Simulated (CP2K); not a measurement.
Runs of CP2K 2026.2 on GePd. The structure is cubic, space group Pm-3m (No. 221). Conventional cell: a = 3.172 Å, b = 3.172 Å, c = 3.172 Å, α = 90.00°, β = 90.00°, γ = 90.00°. Ge (site symmetry m-3m) is surrounded by 8 Pd at 2.75 Å. Pd (site symmetry m-3m) is surrounded by 8 Ge at 2.75 Å. The cell was built by a generator and needn't be a form met in nature.

```csv
potentials or basis,gap on the mesh (eV),pressure (GPa)
"GTH_POTENTIALS Ge GTH-PBE-q4, Pd GTH-PBE-q18; DZVP-MOLOPT-SR-GTH basis",none,2.6
"POTENTIAL_UZH Ge GTH-PBE-q4, Pd GTH-PBE-q18; ccGRB-D basis",none,2.7
"POTENTIAL_UZH Ge GTH-PBE-q4, Pd GTH-PBE-q18; TZV2P-MOLOPT-PBE-GTH basis",none,(a)
"GTH_POTENTIALS Ge GTH-PBE-q4, Pd GTH-PBE-q18; TZVP-MOLOPT-SR-GTH basis",none,1.8
"POTENTIAL_UZH Ge GTH-PBE-q4, Pd GTH-PBE-q18; DZVP-MOLOPT-PBE-GTH basis",none,(b)
```

Alike in all rows: task atomic charges; level PBE; no spin polarisation; cell as given; k mesh 8 × 8 × 8; smearing fermi-dirac 0.05 eV.

Question: Estimate the missing entries.

Answer: (a) 1.7; (b) 2.0.

Caveats: the basis of atomic orbitals isn't converged, which shifts pressures, moduli and gaps.

A k mesh can miss the band edges, and the runs leave out spin-orbit coupling on Ge, Pd.

A gap of «none» marks a metal or a gap under the smearing width.

Cost: 5 timed runs behind this (inputs of 2 atoms) took 9.7 to 39 s of wall time each (median 14 s), on one thread of AMD EPYC 9R45 (Zen 5). Launch command: `OMP_NUM_THREADS=1 cp2k.psmp -i gepd_charges.inp -o gepd_charges.out`. The hosts were shared with other jobs.
